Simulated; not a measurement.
## Is this HfZrTe₄ structure a true minimum?

It was reached by relaxing an invented guess, and it needn't be the stable form of this composition.

These are results of DFT PBE, scalar-relativistic, plane waves, PAW, not measurements. Settings: cutoff 420 eV, Γ-centred mesh 12×12×4 on the computed 6-atom cell, Gaussian smearing of 0.10 eV; no spin polarisation.

The cell below (6 atoms, space group P-3m1 (No. 164)) is relaxed within its symmetry.

```cif
data_structure
_symmetry_space_group_name_H-M 'P 1'
_symmetry_Int_Tables_number 1
_cell_length_a 3.9725
_cell_length_b 3.9725
_cell_length_c 14.2523
_cell_angle_alpha 90.000
_cell_angle_beta 90.000
_cell_angle_gamma 120.000
_cell_volume 194.78
loop_
_atom_site_label
_atom_site_type_symbol
_atom_site_fract_x
_atom_site_fract_y
_atom_site_fract_z
_atom_site_occupancy
Zr1 Zr 0.00000 0.00000 0.00000 1
Hf1 Hf 0.00000 0.00000 0.50000 1
Te1 Te 0.33333 0.66667 0.12638 1
Te2 Te 0.33333 0.66667 0.62446 1
Te3 Te 0.66667 0.33333 0.37554 1
Te4 Te 0.66667 0.33333 0.87362 1
```

For the test a repeat of it with 12 atoms (edges 3.97, 6.88, 14.25 Å) was strained at random (σ = 1.5 % a component), the atoms were moved at random (σ = 0.05 Å), and all was relaxed again on a coarse 6×4×2 mesh (in the run’s order of axes) with 0.20 eV smearing, with no symmetry imposed.

Weakly bound directions are ill-defined at this level, which has no dispersion term. These runs have no spin–orbit coupling, which can matter for Hf and Te.

Task: What happens?

Result: It returns, within 1 meV/atom of the unmoved cell on that mesh and with the same symmetry when read at 0.1 Å (C2 at 0.01 Å, so small strains and shifts remain). No instability shows in this cell; modes of other wave vectors, which need another repeat, aren't tested.

Wall times, where recorded: PBE single point (12 atoms), 51 s; PBE cell relaxation (2 runs, 6 to 12 atoms), 3.8 to 7.9 min each. They ran on one thread of Intel Xeon Platinum 8375C (Ice Lake). Launch command: `dft run input.yaml --threads 1 --pin off --max-ram 2560MiB --backend cpu --events-out ev --progress --plain --runs-dir out`. The times give a sense of scale, and aren't a controlled comparison. The hosts were shared, and the program was a development build.
